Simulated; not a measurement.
input.yaml

```yaml
crystal:
  lattice:
    - [2.4559134469, 0.0, 0.0]
    - [-1.2279567235, 2.1268834345, 0.0]
    - [0.0, 0.0, 7.0106290883]
  atoms:
    - { symbol: C, position: [1.0, 1.0, 0.25] }
    - { symbol: C, position: [0.0, 0.0, 0.75] }
    - { symbol: C, position: [0.3333333333, 0.6666666667, 0.25] }
    - { symbol: C, position: [0.6666666667, 0.3333333333, 0.75] }
hamiltonian:
  xc: r2scan0
  pseudopotentials:
    kind: paw
    paw:
      C: "pseudopotentials/C.paw"
basis:
  ecutwfc: 500
  fft_grid_basis: typed
kpoints:
  mp_grid: { grid: [8, 8, 3], shift: [0, 0, 0] }
magnetization:
  spin_polarized: false
scf:
  occupations: { method: fermi_dirac, width: 0.1 }
```

and its output:

```
Engine: dft, x86_64-unknown-linux-gnu
Pseudopotentials: kind: paw
Pseudopotential: C, paw, valence charge 4, recommended cutoff 500 eV (meta_gga) 
Functional definition: r2SCAN0
  parameter a = 0.25
  parameter k0 = 0.174
  parameter k1 = 0.065
  parameter a1 = 4.9479
  exchange = (1 - a)*r2scan_x(k0 = k0, k1 = k1, a1 = a1) + a*exact_x
  correlation = r2scan_c
Crystal: 4 atoms, lattice volume = 36.620 Å³
Basis set: ecut = 500 eV, 943 PW (Γ), exchange–correlation on 72×72×216 points (64 copies of the dense FFT grid, shifted against one another)
Bands: 12, of which v1, the nominal top of the filled ones, is band 8 counted from 1 (7 counted from 0)
Symmetry: 24 space group operations
Space group: P63/mmc (ITA 194), of the structure as read, at distance tolerance 3.3e-5 Å
k-points: 20 of 192
Non-local potential: C, projectors of the file, l = 0: 2, l = 1: 2, l = 2: 1
PAW form: soft (Blöchl's): semilocal exchange-correlation on the pseudo side does not see the compensation charge
PAW frozen core: C, regenerated for the run's functional, and the local potential with it (the file was generated under x = pbe(κ = 0.804, μ = 0.2195149727645171), c = pbe(β = 0.06672455060314922))
PAW one-centre angular grid: C, 302 points (default); XC on 239 of its mesh's 2573 points in the sphere
Initial density: superposition of atomic densities (neutral atoms: chi_scale 0, normalization atom), corrected by the library's trained network
Initial wavefunctions: pseudopotential atomic-orbital guess
Functional: x = r2scan, c = r2scan; τ floored in thin density (d = 2e-4 eV/Å³), warm-up for x = 0.75 r2scan + 0.25 exact, c = r2scan; τ floored in thin density (d = 2e-4 eV/Å³)
SCF iter   1: F=—  HF=-1006.598358 eV  |F-HF|=—  |Δ(HF+E_count)|=         —  Δρ=7.40e-3  dr2=5.68e-3  dr2_τ=8.23e-1  ethr=1.77e-3  ⟨swp⟩=9.7  Hψ=1260  notcnv=0
SCF iter   2: F=—  HF=-1006.674288 eV  |F-HF|=—  |Δ(HF+E_count)|=   7.59e-2  Δρ=4.65e-3  dr2=2.30e-3  dr2_τ=1.30e-4  ethr=3.55e-5  ⟨swp⟩=3.0  Hψ=641  notcnv=0  defer=1
SCF iter   3: F=—  HF=-1006.674604 eV  |F-HF|=—  |Δ(HF+E_count)|=   3.16e-4  Δρ=1.86e-3  dr2=6.22e-4  dr2_τ=7.09e-5  ethr=1.44e-5  ⟨swp⟩=3.0  Hψ=463  notcnv=0  defer=1
SCF iter   4: F=-1006.674496 eV  HF=-1006.674520 eV  |F-HF|=2.38e-5  |Δ(HF+E_count)|=   8.43e-5  Δρ=7.29e-4  dr2=9.06e-5  dr2_τ=3.91e-6  ethr=3.89e-6  ⟨swp⟩=2.0  Hψ=404  notcnv=0
SCF 1 stopped early in 4 iterations: F = -1006.674496 eV  dr2 = 9.06e-5
Initial density: handed on by an earlier stage of this run
Initial wavefunctions: those handed on with the density
Functional: x = 0.75 r2scan + 0.25 exact, c = r2scan; τ floored in thin density (d = 2e-4 eV/Å³)
Frozen-core exchange: fock
SCF iter   1: F=—  HF=-1006.114031 eV  |F-HF|=—  |Δ(HF+E_count)|=         —  Δρ=3.92e-3  dr2=3.70e-3  dr2_τ=6.11e-4  ethr=5.66e-6  ⟨swp⟩=7.5  Hψ=1136  notcnv=0
SCF iter   2: F=—  HF=-1006.112486 eV  |F-HF|=—  |Δ(HF+E_count)|=   1.55e-3  Δρ=1.36e-3  dr2=3.46e-4  dr2_τ=2.69e-5  ethr=5.66e-6  ⟨swp⟩=3.0  Hψ=560  notcnv=0
SCF iter   3: F=—  HF=-1006.114982 eV  |F-HF|=—  |Δ(HF+E_count)|=   2.50e-3  Δρ=7.76e-4  dr2=1.09e-4  dr2_τ=8.99e-6  ethr=1.32e-6  ⟨swp⟩=3.5  Hψ=592  notcnv=0
iter 4 solved again at ethr=3.64e-8 eV; its pass at ethr=6.71e-7 eV (dr2=5.83e-6 eV) is discarded
SCF iter   4: F=—  HF=-1006.114952 eV  |F-HF|=—  |Δ(HF+E_count)|=   2.98e-5  Δρ=2.06e-4  dr2=7.63e-6  dr2_τ=2.14e-7  ethr=3.64e-8  ⟨swp⟩=2.6  Hψ=921  notcnv=0  defer=12
SCF iter   5: F=—  HF=-1006.114952 eV  |F-HF|=—  |Δ(HF+E_count)|=   3.75e-7  Δρ=3.49e-5  dr2=3.52e-6  dr2_τ=4.71e-8  ethr=3.64e-8  ⟨swp⟩=2.7  Hψ=436  notcnv=0
SCF iter   6: F=-1006.114995 eV  HF=-1006.114995 eV  |F-HF|=1.55e-7  |Δ(HF+E_count)|=   4.34e-5  Δρ=6.28e-5  dr2=5.79e-7  dr2_τ=4.15e-8  ethr=1.58e-9  ⟨swp⟩=4.7  Hψ=877  notcnv=0  defer=1
SCF 2 stopped early in 6 iterations: F = -1006.114995 eV  dr2 = 5.79e-7
hybrid outer 1: dexx = +2.726e-3 eV, tail = 5.96e-6 eV
Frozen-core exchange: fock
SCF iter   1: F=—  HF=-1006.115008 eV  |F-HF|=—  |Δ(HF+E_count)|=         —  Δρ=1.60e-5  dr2=6.46e-8  dr2_τ=3.29e-8  ethr=1.86e-7  ⟨swp⟩=5.1  Hψ=613  notcnv=0
SCF iter   2: F=-1006.115008 eV  HF=-1006.115008 eV  |F-HF|=4.49e-9  |Δ(HF+E_count)|=   3.04e-8  Δρ=8.17e-6  dr2=1.36e-8  dr2_τ=1.66e-9  ethr=3.63e-10  ⟨swp⟩=3.8  Hψ=584  notcnv=0
SCF 3 converged in 2 iterations: F = -1006.115008 eV  dr2 = 1.36e-8
hybrid outer 2: dexx = +6.931e-8 eV, tail = 3.27e-8 eV, Δε = 7.74e-4 eV (about 6.99e-5 eV left of the loop's levels)
hybrid SCF converged: 2 outer / 8 inner (+4 warm-up), last move |dexx| = 6.93e-8 eV, tail = 3.27e-8 eV
Stability not checked: this state was not tested for a lower state beside it, because the functional holds exact exchange (a hybrid, or Hartree-Fock), whose exchange loop this test does not read (fock_operator; see scf.lower_state_search)
Free energy (F): -1006.115008 eV
Frozen-core exchange: fock
Harris-Foulkes:  -1006.115008 eV  (|F-HF|=4.49e-9)
Internal energy: -1006.115008 eV  (E = F + TS)
E sigma→0 (E₀):  -1006.115008 eV
Entropy (-TS):   -0.000000 eV (-0.000 meV/atom)
Fermi energy:    6.557328 eV
--- Per-component energies (eV) ---
  E_band       = -78.184185
  E_kinetic    = 362.630737
  E_local      = -654.685714  (includes V_loc(G=0)·N_el)
  E_nonlocal   = 106.532080
  E_hartree    = 203.314063
  E_xc         = -146.236233
  E_vxc        = -198.496928  (∫ρ·V_xc dr)
  E_exx        = -42.616618  (= α·E_x^exact, valence–valence)
  E_paw        = -402.634467  (= ΣΔE_a)
  E_vpaw       = -24.730476  (= ΣTr[D̂ρ^β])
  E_aug_tail   = 0.000021  (compensation charges beyond the density's cutoff)
  E_vtau       = 9.170262  (kinetic-family band-sum trace: ∫τ·v_τ [+ j·A + Jᵃ·Aᵃ] dr)
  E_ewald      = -432.279842
  E_core_change = -0.139035  (= ΣΔE_core)
  E_smearing   = -0.000000  (= −TS)
  E_closure    = -0.000000  (closes the sum)
  Σ components = -1006.115008   (vs F -1006.115008, Δ=1.14e-13)
--- Band table (eV; the first three rows and the last of 20) ---
  k-point 0: bands = ["-16.9276", "-16.7025", "-3.9461", "-2.1741", "2.0097", "2.0097", "2.0226", "2.0226", "11.1416"]
  k-point 1: bands = ["-16.8733", "-16.7608", "-3.5559", "-2.6797", "2.0129", "2.0129", "2.0193", "2.0193", "12.3668"]
  k-point 2: bands = ["-16.5074", "-16.2875", "-3.4208", "-1.6740", "0.4211", "0.4555", "1.2113", "1.2360", "11.6273"]
  k-point 19: bands = ["-9.8546", "-9.8166", "-8.7526", "-8.7381", "-5.5657", "-5.5301", "4.7539", "5.0790", "8.0156"]
  guard bands above this table: 3 of the run's 12 bands. The solve was not asked for them (output.publish_guard_bands: true or output.eigenvalues: true publishes all)
```

The run behind this (4 atoms in its input) took 3.4 s on 4 threads (processor not recorded). The program was a development build.
